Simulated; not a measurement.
Two free-standing sheets computed with an electronic-structure code: GeF₂ (2H monolayer, relaxed with r2SCAN, a = 3.332 Å); ZnO (honeycomb monolayer, relaxed with r2SCAN, a = 3.241 Å). Levels count from the vacuum; they are Kohn-Sham or hybrid levels of free sheets, without interface dipoles, strain from stacking or quasiparticle shifts. The cells were built from prototypes, so some may not be known phases; spin polarisation is off.

| level | GeF₂ valence top (eV) | GeF₂ conduction bottom (eV) | ZnO valence top (eV) | ZnO conduction bottom (eV) |
| --- | --- | --- | --- | --- |
| PBE | -7.73 | -4.89 | -5.06 | -3.40 |
| r2SCAN | -8.00 | -4.92 | -5.20 | -3.15 |
| HSE06 | -8.60 | -4.76 | -6.00 | -2.69 |
| PBE0 | -9.00 | -4.41 | -6.40 | -2.36 |

(1) Work out the band offsets of the pair with HSE06.

(2) Which type of alignment is that, and where do carriers collect?

(3) What is the lattice mismatch?

(4) Do the edges of ZnO straddle the water redox levels at pH 0, −4.44 and −5.67 eV?

Answers

(1) Valence offset: -6.00 − (-8.60) = 2.60 eV, with ZnO on top. Conduction offset: |-4.76 − (-2.69)| = 2.07 eV, with GeF₂ lower.

(2) Type II: holes collect in ZnO and electrons in GeF₂, across an interlayer gap of -4.76 − (-6.00) = 1.24 eV. All levels in the table give this type.

(3) (3.241 − 3.332)/3.332 = -2.7 %, so a stack forms a moiré pattern or strains both layers.

(4) The conduction bottom, -2.69 eV, lies 1.75 eV above H⁺/H₂, and the valence top, -6.00 eV, 0.33 eV below O₂/H₂O: yes, before overpotentials and solvation.

Spin-orbit coupling is left out.

The meshes of the hybrids are coarse, so their gaps aren't converged to the digits shown.

Run times: 12 timed runs behind this (inputs of 2 to 3 atoms) needed 3.8 to 58 s of wall time each (median 15 s), on 2 threads of AMD EPYC 7R13 (Zen 3), plus one NVIDIA H100 GPU for 8 of the runs. Of these: PBE band structure (2 runs), 3.8 to 5.6 s each on 2 threads; PBE relaxation (2 runs), 6.8 to 58 s each on one NVIDIA H100 GPU, with 2 threads. This isn't a like-for-like benchmark. The hosts were shared, so the times are rough. The program was a development build.
